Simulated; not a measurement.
# Relaxing chromium (diamond)

Level of theory: DFT, BLYP, plane waves (420 eV) with PAW, scalar-relativistic. The PAW files were generated under PBE, with cores re-solved for the functional.

k-point mesh 11×11×11, Fermi-Dirac smearing 0.1 eV, no spin polarisation. Cell and atoms relax.

Starting structure:

```cif
data_structure
_symmetry_space_group_name_H-M 'P 1'
_symmetry_Int_Tables_number 1
_cell_length_a 3.5776
_cell_length_b 3.5776
_cell_length_c 3.5776
_cell_angle_alpha 60.000
_cell_angle_beta 60.000
_cell_angle_gamma 60.000
_cell_volume 32.38
loop_
_atom_site_label
_atom_site_type_symbol
_atom_site_fract_x
_atom_site_fract_y
_atom_site_fract_z
_atom_site_occupancy
Cr1 Cr 0.12500 0.12500 0.12500 1
Cr2 Cr 0.87500 0.87500 0.87500 1
```

The pressure at the start is 7.2 GPa. By how much does the volume change?

From 16.19 to 17.34 Å³ per atom, 7.1 %. The final cell has a = 5.177 Å.

How much energy does the relaxation gain?

24.6 meV per atom.

Path of the relaxation (the plane waves are chosen anew near the end, which can shift the energy a little):

```tsv
step	E − E(final) (meV/atom)	V (Å³/atom)	P (GPa)	max force (eV/Å)
0	24.60	16.190	7.22	0.000
1	6.06	16.765	3.30	0.000
2	0.59	17.282	0.25	0.000
3	0.56	17.325	0.01	0.000
4	0.00	17.325	0.11	0.000
5	0.00	17.345	0.00	0.000
6	0.00	17.345	0.00	0.000
```

Spin polarisation is off here; a magnetic state may lie lower.

Timing: the BLYP relaxation behind this (2 atoms in its input) took 3.4 s on 2 threads of Intel Xeon 6975P-C (Granite Rapids). Command: `dft run input.yaml --threads 2 --pin off --max-ram 5120MiB --backend cpu --events-out ev --progress --plain --runs-dir out`. The host was shared, so the time is rough. The program was a development build.
